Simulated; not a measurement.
# Calculated gradients and hyperfine constants around a point defect for CaO with Co replacing Ca

Defect: Co replacing Ca, neutral cell, 54 atoms; a supercell of CaO (rock salt type, Fm-3m) built from a structure deposited in the COD, with the ions relaxed around the defect (PBE).

```
Co Ca O
1.0
     0.00000    7.21950    7.21950
     7.21950    0.00000    7.21950
     7.21950    7.21950    0.00000
Co Ca O
1 26 27
Direct
  0.00058 0.00058 0.00058
  0.00011 0.00011 0.33012
  0.00010 0.00010 0.67034
  0.00011 0.33012 0.00011
  0.00024 0.33337 0.33337
  0.99999 0.33001 0.67019
  0.00010 0.67034 0.00010
  0.99999 0.67019 0.33001
  0.99991 0.66683 0.66683
  0.33012 0.00011 0.00011
  0.33337 0.00024 0.33337
  0.33001 0.99999 0.67019
  0.33337 0.33337 0.00024
  0.33336 0.33336 0.33336
  0.33352 0.33352 0.66663
  0.33001 0.67019 0.99999
  0.33352 0.66663 0.33352
  0.33348 0.66667 0.66667
  0.67034 0.00010 0.00010
  0.67019 0.99999 0.33001
  0.66683 0.99991 0.66683
  0.67019 0.33001 0.99999
  0.66663 0.33352 0.33352
  0.66667 0.33348 0.66667
  0.66683 0.66683 0.99991
  0.66667 0.66667 0.33348
  0.66680 0.66680 0.66680
  0.16665 0.16665 0.16665
  0.16662 0.16662 0.50050
  0.16119 0.16119 0.83904
  0.16662 0.50050 0.16662
  0.16745 0.50010 0.50010
  0.16751 0.50001 0.83267
  0.16119 0.83904 0.16119
  0.16751 0.83267 0.50001
  0.16182 0.83844 0.83844
  0.50050 0.16662 0.16662
  0.50010 0.16745 0.50010
  0.50001 0.16751 0.83267
  0.50010 0.50010 0.16745
  0.49999 0.49999 0.49999
  0.50008 0.50008 0.83265
  0.50001 0.83267 0.16751
  0.50008 0.83265 0.50008
  0.49972 0.83356 0.83356
  0.83904 0.16119 0.16119
  0.83267 0.16751 0.50001
  0.83844 0.16182 0.83844
  0.83267 0.50001 0.16751
  0.83265 0.50008 0.50008
  0.83356 0.49972 0.83356
  0.83844 0.83844 0.16182
  0.83356 0.83356 0.49972
  0.83357 0.83357 0.83357
```

Sites (sets of like atoms) are named by element and the number of their first atom in this list.

The defect sits at fractional position (0.0006, 0.0006, 0.0006).

Computed with an electronic-structure code: DFT, PBE+U (U = 3.4 eV on Co d), plane waves and PAW, scalar-relativistic, collinear spin, 420 eV cutoff, Γ-centred 2×2×2 k-points, Fermi–Dirac smearing 0.01 eV. Start moments as typed (μB): 3 on each Co, none on the rest.

V_zz is the principal component of the electric field gradient with the largest magnitude, η = (V_xx − V_yy)/V_zz and C_Q = eQV_zz/h.

Moments used: Q(59Co) = 420.0 mb; Q(17O) = -25.58 mb; Q(43Ca) = -40.80 mb.

A_iso = (2μ₀/3) g_e μB g_N μN ρ_s(0)/(2S h), the Fermi-contact part, from the all-electron spin density at the nucleus; none is given for heavy atoms that carry spin.

Task: What gradients do the nuclei at and around the defect feel?

Result: The cell carries 3 unpaired electrons (S = 3/2).

```tsv
site	atoms alike	distance (Å)	to the next image (Å)	V_zz (10²¹ V/m²)	η	C_Q (MHz)	m (μB)	A_iso (MHz)
Co	1	0.00	10.21	9.48	0.00	96.2	2.64	-135.8 (59Co)
O30	3	2.32	8.72	3.96	0.12	-2.45	0.04	-6.9 (17O)
O36	3	2.34	8.71	3.88	0.11	-2.40	0.04	-6.7 (17O)
Ca2	3	3.36	6.85	0.54	0.67	-0.534	0.00	0.0 (43Ca)
Ca6	6	3.37	6.84	0.53	0.64	-0.519	0.00	0.0 (43Ca)
Ca3	3	3.38	6.83	0.52	0.61	-0.511	0.00	0.1 (43Ca)
O28	1	4.15	7.23	-0.060	0.14	0.037	0.00	0.0 (17O)
O31	2	4.16	7.21	-0.044	0.01	0.027	0.00	0.0 (17O)
O45	2	4.16	7.22	-0.060	0.12	0.037	0.00	0.0 (17O)
O29	2	4.17	7.21	-0.059	0.13	0.036	0.00	0.0 (17O)
O54	1	4.18	7.21	-0.057	0.13	0.036	0.00	0.0 (17O)
Ca15	3	4.81	7.60	1.28	0.00	-1.26	0.00	-0.6 (43Ca)
Ca14	1	5.89	5.89	0.005	0.27	-0.005	0.00	0.0 (43Ca)
O41	1	7.21	7.21	<0.005	–	≈0	0.00	-0.3 (17O)
```

The nearest sites are listed, then the nearest (where missing) and the farthest of each element: 14 of 23 sites, with |V_zz| up to 1.21 on the others.

In the pure host every site is cubic and has no gradient, so all of these come from the defect and its images; values under about 0.05 can also be noise of the relaxation.

The impurity has 6 O at 2.32–2.34 Å.

The defect repeats with the cell of 54 atoms, so it feels its images. Ca14 and O41 lie about as near to a second image as to the first, so V_zz and η there (zeros too) aren't those beside a lone defect. The electronic state that the run reached has lower symmetry than the atoms (orbital or charge order), so like atoms can differ and cubic sites can carry a gradient. The program's search for a state of lower symmetry left a warning, so such a state may lie lower. The program didn't check the stability of this electronic state in full, so a lower one may lie near. With these PAW files V_zz is typically within 2 to 3 % of all-electron values, but misses above 10 % occur on Co. Semilocal functionals spread defect spins too far and underestimate core polarisation. Measured constants also hold orbital terms, which on transition-metal ions can be as large as the contact part and opposite in sign.

The run behind this (54 atoms in its input) took 43 min of wall time on 4 threads of Arm Neoverse V2, with a peak memory of 8.7 GiB. The command was `dft run input.yaml --threads 4 --pin off --max-ram 10240MiB --backend cpu --events-out ev --progress --plain --runs-dir out`. The machine was shared, so the time is rough. The program was a development build.
